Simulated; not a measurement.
What DFT gives for MnSiNi

```
CELL_PARAMETERS angstrom
6.12325 0.00000 0.00000
0.00000 6.98860 0.00000
0.00000 0.00000 3.65479
ATOMIC_POSITIONS crystal
Ni 0.14200 0.56090 0.25000
Ni 0.85800 0.43910 0.75000
Ni 0.64200 0.93910 0.25000
Ni 0.35800 0.06090 0.75000
Si 0.76510 0.62290 0.25000
Si 0.23490 0.37710 0.75000
Si 0.26510 0.87710 0.25000
Si 0.73490 0.12290 0.75000
Mn 0.02120 0.18030 0.25000
Mn 0.97880 0.81970 0.75000
Mn 0.52120 0.31970 0.25000
Mn 0.47880 0.68030 0.75000
```

The numbers come from plane-wave PAW DFT: r2SCAN, no spin polarisation, 500 eV, 6×5×9 Γ-centred k points, gaussian occupations (width 0.0301 eV). Nothing was relaxed.

Problem. Which atom feels the largest force, and which way?

Solution. The largest is on Si5 (and as large on other atoms): 0.60 eV/Å, components (-0.59, 0.11, 0.00). It makes 110° with the line to a nearest neighbour, Ni2 at 2.30 Å.

Problem. Is the cell too large or too small?

Solution. The pressure is -25.9 GPa (compression positive), so with the atoms held at these fractions the cell would first shrink. The principal stresses -31.6, -23.5, -22.4 GPa differ, so its shape would change too.

Problem. Which element gives electrons and which takes them?

Solution. Bader charges in e: Mn +0.49, Si -0.04, Ni -0.45. In the mean Mn gives up most and Ni takes most.

Problem. Is there a gap?

Solution. It is a metal, with about 17 states/eV a cell as the mean within 0.25 eV of the Fermi level, mostly Mn d (76 %) and Ni d (17 %).

Problem. What is the formation energy?

Solution. 0.03 eV an atom against the elements' usual phases (free molecules for gases, crystals otherwise, with no correction for O₂ or N₂), too near zero to call. Relaxing would lower it.

Origin: a known structure type with other elements, at an estimated volume, so it need not be a known compound. Caveats: no spin polarisation, so a magnetic state may lie lower; atoms or cell far from equilibrium.

Cost: the run behind this (12 atoms in its input) took 2.1 min on one thread (processor not recorded). The program was a development build.
